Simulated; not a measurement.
# Two states of TiCuHg2

```
CELL_PARAMETERS angstrom
4.42917 0.00000 0.00000
2.30617 3.75342 0.00000
0.00000 0.00000 19.45119
ATOMIC_POSITIONS crystal
Cu 0.69661 0.61157 0.06925
Cu 0.95781 0.96852 0.25669
Hg 0.00982 0.90605 0.10841
Hg 0.27761 0.26915 0.30130
Hg 0.35487 0.24969 0.16215
Hg 0.57168 0.65500 0.35864
Ti 0.34411 0.26279 0.03004
Ti 0.64185 0.60135 0.20170
```

The numbers come from plane-wave PAW DFT: r2SCAN, with U_eff = 1.41 eV on Cu d, U_eff = 2.64 eV on Ti d (all-electron-ortho-atomic projectors), 500 eV, 5×5×1 Γ-centred k points, fermi-dirac occupations (width 0.0898 eV). Nothing was relaxed.

State A: Ti7 up, Ti8 up (collinear spin). State B: Ti7 down, Ti8 up (collinear spin).

Compare the two self-consistent states.

State B is lower by 2.7 meV an atom at zero smearing; in free energy at this smearing B lies -1.2 meV an atom from A. So small a gap isn't resolved on this mesh where a state is a metal.

```tsv
state	free energy (meV/atom)	largest moment in a small sphere (μB)	net moment (μB/cell)	gap on mesh (eV)	pressure (GPa)	largest force (eV/Å)
A	1.2	1.44	3.79	metal	8.4	2.56
B	0.0	1.44	0.20	metal	8.4	2.53
```

Origin: a slab in vacuum, so it need not be a known compound. Caveats: the exchange-correlation potential is rough where the density is thin; the k mesh is coarse if the cell is a metal; atoms or cell far from equilibrium; stress is the mean over slab and vacuum.

Timing: of two timed runs behind this (inputs of 8 atoms), the shorter took 8.5 min of wall time and the longer 10 min, on 2 threads (processor not recorded). The program was a development build.
